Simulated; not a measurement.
Theory: DFT PBE, scalar-relativistic, plane waves, PAW. All cells share a 420 eV cutoff and Γ-centred k meshes spaced at most about 0.3 Å⁻¹ (about 0.25 or finer for metals, 2π included). Spin is collinear in cells that carry moments; the others ran without spin or lost their moments.

Each guess is relaxed in cell and atoms at zero pressure, on a coarse mesh first where it starts far from rest and then on a converged one. The steps can't lower the symmetry of the start, but it can rise. Energies are static (0 K, no zero-point motion).

Two unrelaxed guesses for Al₂NF₃:

Guess 1.

```xyz
6
Lattice="3.9520 0.0000 0.0000 -1.9760 3.4225 0.0000 0.0000 0.0000 6.2956" Properties=species:S:1:pos:R:3 pbc="T T T"
Al    0.0000    2.2817    1.5877
Al    1.9760    1.1408    4.7079
N     0.0000    0.0000    0.0000
F     0.0000    2.2817    4.0544
F     1.9760    1.1408    2.2412
F     0.0000    0.0000    3.1478
```

Guess 2.

```xyz
6
Lattice="4.9483 0.0000 0.0000 -2.4741 4.2854 0.0000 0.0000 0.0000 4.0565" Properties=species:S:1:pos:R:3 pbc="T T T"
Al    0.0000    2.8569    2.9351
Al    2.4742    1.4284    1.1215
N     0.0000    0.0000    2.0283
F    -1.2371    2.1427    0.0000
F     2.4741    0.0000    0.0000
F     1.2371    2.1427    0.0000
```

Task: Which guess leads to the lower structure, and by how much?

Result: Guess 1 ends lower, by 0.65 eV/atom. Guess 1: P-3m1 at 14.2 Å³/atom → P-3m1 at 9.2 Å³/atom; Guess 2: P-3m1 at 14.3 Å³/atom → P-3m1 at 13.1 Å³/atom. Counting F or N atoms around Al (for each partner element, those within 1.25 times its shortest distance or 1.15 times the sum of covalent radii, where it is the nearest in units of that sum or under 1.3), the end of guess 1 has Al 6 and the end of guess 2 has Al 3. End of guess 1. Conventional cell: a = 3.073 Å, c = 6.766 Å. Al is surrounded by 3 F at 1.89 Å and 3 N at 2.13 Å; N is surrounded by 6 Al at 2.13 Å and 6 F at 2.56 Å; F on a site of symmetry 3m is surrounded by 3 Al at 1.89 Å, 3 F at 2.35 Å and 3 N at 2.56 Å; 1 more site not described. End of guess 2. Conventional cell: a = 4.583 Å, c = 4.316 Å. Al has 3 F at 1.77 Å and 3 N at 2.82 Å; N has 6 Al at 2.82 Å and 12 F at 3.15 Å (long against the sum of covalent radii); around F lie 2 Al at 1.77 Å, 4 F at 2.29 Å and 4 N at 3.15 Å.

Ends held by symmetry can be saddle points. No dispersion correction is applied, so the spacing and binding between layers, chains or molecules are poorly described (P-3m1 at 9.2 Å³/atom, P-3m1 at 13.1 Å³/atom), and this can change margins and order among such cells. Another magnetic order may lie lower.
